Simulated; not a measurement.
ZrS2 (3R-MoS2 type), relaxed with r2SCAN+rVV10. Space group R3m (No. 160), trigonal; a = 3.565 Å, c = 18.518 Å in the conventional setting, 22.64 Å³ an atom. Zr is surrounded by 6 S at 2.58–2.59 Å; S is surrounded by 3 Zr at 2.59 Å; S is surrounded by 3 Zr at 2.58 Å.

The axes x, y and z are those of this cell:
```yaml
crystal:
  lattice:
    - [1.78238, 1.02906, 6.17279]
    - [-1.78238, 1.02906, 6.17279]
    - [0.00000, -2.05812, 6.17279]
  atoms:
    - { symbol: Zr, position: [0.99988, 0.99988, 0.99988] }
    - { symbol: S, position: [0.41789, 0.41789, 0.41789] }
    - { symbol: S, position: [0.24889, 0.24889, 0.24889] }
```

Unstrained: The r2SCAN gap is indirect, 0.457 eV (Γ to k = (0.224, 0.224, -0.417)), below the direct gap of 1.276 eV at Γ–L (0.70 of the way from Γ). The HSE06 gap is indirect, 0.943 eV (Γ to k = (0.224, 0.224, -0.417)), below the direct gap of 1.818 eV at Γ–L (0.70 of the way from Γ). Meshes: r2SCAN 8×8×8, HSE06 6×6×6. Strains are changes of length per length. After each strain the atoms were relaxed again with r2SCAN+rVV10 within the symmetry that the strain leaves, so tilts or polar shifts that break it weren't tested; points keep the names that they have in the unstrained zone. (Calculated; spin-unpolarised; the phase may be known or hypothetical.)

Question: Estimate what isotropic +0.88 % on every length does to the gap.

Answer: r2SCAN: the gap goes from 0.457 to 0.492 eV (+0.035 eV); the edges go from Γ → (0.224, 0.224, -0.417) to Γ → (0.219, 0.219, -0.417). HSE06: the gap goes from 0.943 to 0.988 eV (+0.045 eV); the edges go from Γ → (0.224, 0.224, -0.417) to Γ → (0.219, 0.219, -0.417).

Where an edge lies off the special points, it is a point of the mesh or the k point where a search put PBE's edge or least direct gap, reused for the other functionals, whose own edges may lie a little apart.

Coordinates of k points refer to the reciprocal vectors of the primitive cell of the runs.

Wall times with 3 atoms in the input: r2SCAN single point (2 runs), 6 to 11 s each; HSE06 single point (2 runs), 1.9 to 3.2 min each. They ran on 4 threads of Arm Neoverse N1 or Arm Neoverse V1. Launch command of the longest: `dft run input.yaml --threads 4 --pin off --max-ram 3686MiB --backend cpu --events-out ev --progress --plain --runs-dir out`. Each time covers all that its run computed. The hosts were shared, so the times are rough. The program was a development build.
